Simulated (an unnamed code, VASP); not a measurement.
**One calculation of Al, two programs**

File INCAR:

```
ALGO     = Normal         # electronic algorithm
EDIFF    = 1E-6           # SCF threshold, eV
EDIFFG   = -0.01          # ionic threshold
ENCUT    = 600            # plane-wave cutoff, eV
IBRION   = 2              # ionic algorithm
ISIF     = 3              # what is computed and relaxed
ISMEAR   = -1             # smearing method
LASPH    = True           # aspherical terms in the spheres
LCHARG   = False          # write CHGCAR
LREAL    = False          # projectors in reciprocal space
LWAVE    = False          # write WAVECAR
NELM     = 80             # most SCF steps
NSW      = 80             # ionic steps
PREC     = Accurate       # precision mode
SIGMA    = 0.1            # smearing width, eV
```

Contents of KPOINTS:

```
k-points
0
Gamma
  10 10 10
```

POSCAR

```
Al
1.0
    0.0000000000      2.8194727963      2.8194727963
    2.8194727963      0.0000000000      2.8194727963
    2.8194727963      2.8194727963      0.0000000000
Al
2
Direct
    0.1250000000      0.1250000000      0.1250000000
    0.8750000000      0.8750000000      0.8750000000
```

Input for the unnamed code:

```yaml
crystal:
  lattice:
    - [0.0, 2.8194727963, 2.8194727963]
    - [2.8194727963, 0.0, 2.8194727963]
    - [2.8194727963, 2.8194727963, 0.0]
  atoms:
    - { symbol: Al, position: [0.125, 0.125, 0.125] }
    - { symbol: Al, position: [0.875, 0.875, 0.875] }
hamiltonian:
  xc: lda
  pseudopotentials:
    kind: paw
    paw:
      Al: "pseudopotentials/Al.paw"
basis:
  ecutwfc: 420
  fft_grid_basis: typed
kpoints:
  mp_grid: { grid: [10, 10, 10], shift: [0, 0, 0] }
magnetization:
  spin_polarized: false
scf:
  occupations: { method: fermi_dirac, width: 0.1 }
relax:
  max_steps: 60
  f_tol: 0.01
  cell: {}
```

The cell was built by a generator and needn't be a form met in nature.

Alike in both runs: task relaxation of cell and atoms; functional LDA; k mesh 10 × 10 × 10; occupations fermi-dirac, width 0.1 eV; no spin polarisation.

```csv
,VASP,unnamed code
version,VASP 6.6.1,unnamed code
potentials or method,"VASP PAW LDA potentials, release 64 (Al)","plane waves (420 eV) with PAW, scalar-relativistic"
plane-wave cutoff (eV),600,420
valence electrons in the cell,6,6
```

```csv
,VASP,unnamed code,unnamed code less VASP
relaxed volume (Å³/atom),26.31,26.32,+0.005
relaxed cell length with the largest relative difference (Å),4.206,4.207,+0.0003
energy change over the relaxation (meV/atom),-99,-98,+1.2
```

The unnamed code warned: «pseudo_functional_mismatch».

Caveats: the volume moved by over 15 % (VASP).
